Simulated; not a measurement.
Runs of the program on GePd. It takes space group Pm-3m (No. 221, cubic). The conventional cell has a = 3.172 Å, b = 3.172 Å, c = 3.172 Å, α = 90.00°, β = 90.00°, γ = 90.00°. Ge (site symmetry m-3m) has 8 Pd at 2.75 Å as nearest neighbours. Pd (site symmetry m-3m) has 8 Ge at 2.75 Å as nearest neighbours. The cell was built by a generator and needn't be a form met in nature.

```tsv
level	U	hubbard projectors	double counting	gap on the mesh (eV)	pressure (GPa)
r2SCAN+U	Pd d U = 4 eV	ortho-atomic (the default)	fll (the default)	none	-2.2
r2SCAN	-	-	-	none	-3.5
r2SCAN+U	Pd d U = 5 eV	ortho-atomic (the default)	fll (the default)	none	(b)
r2SCAN+U	Pd d U = 6 eV	ortho-atomic (the default)	fll (the default)	none	(c)
r2SCAN+U	Pd d U = 1 eV	ortho-atomic (the default)	fll (the default)	none	-3.3
r2SCAN+U	Pd d U = 3 eV	ortho-atomic (the default)	fll (the default)	none	-2.6
r2SCAN+U	Pd d U = 8 eV	ortho-atomic (the default)	fll (the default)	none	0.3
r2SCAN+U	Pd d U = 2 eV	ortho-atomic (the default)	fll (the default)	none	(a)
```

Alike in all rows: task projected density of states; potentials or basis built-in PAW; no spin polarisation; cell as given; k mesh 8 × 8 × 8; cutoff (eV) 500; smearing fermi-dirac 0.05 eV.

Q: Fill in the values left out.

A: (a) -3.0; (b) -1.7; (c) -1.1.

Caveats: the PAW data sets come from PBE, with cores solved anew for the run's functional, which leaves a small shift of forces and pressure; the density of states is complete only up to the lowest level of the last band computed; U without spin polarisation on a metal has little footing (some runs); the U is typed as a test and isn't derived for this compound (some runs).

A k mesh can miss the band edges, and the runs leave out spin-orbit coupling on Ge, Pd.

A gap of «none» marks a metal or a gap under the smearing width.

Time and hardware: 8 timed runs behind this (inputs of 2 atoms) took 3.4 to 5.3 s of wall time each (median 5 s), on 2 threads of Intel Xeon Platinum 8259CL (Skylake/Cascade Lake). Launch command: `dft run input.yaml --threads 2 --pin off --max-ram 5632MiB --backend cpu --events-out ev --progress --plain --runs-dir out`. The hosts were shared, and the program was a development build.
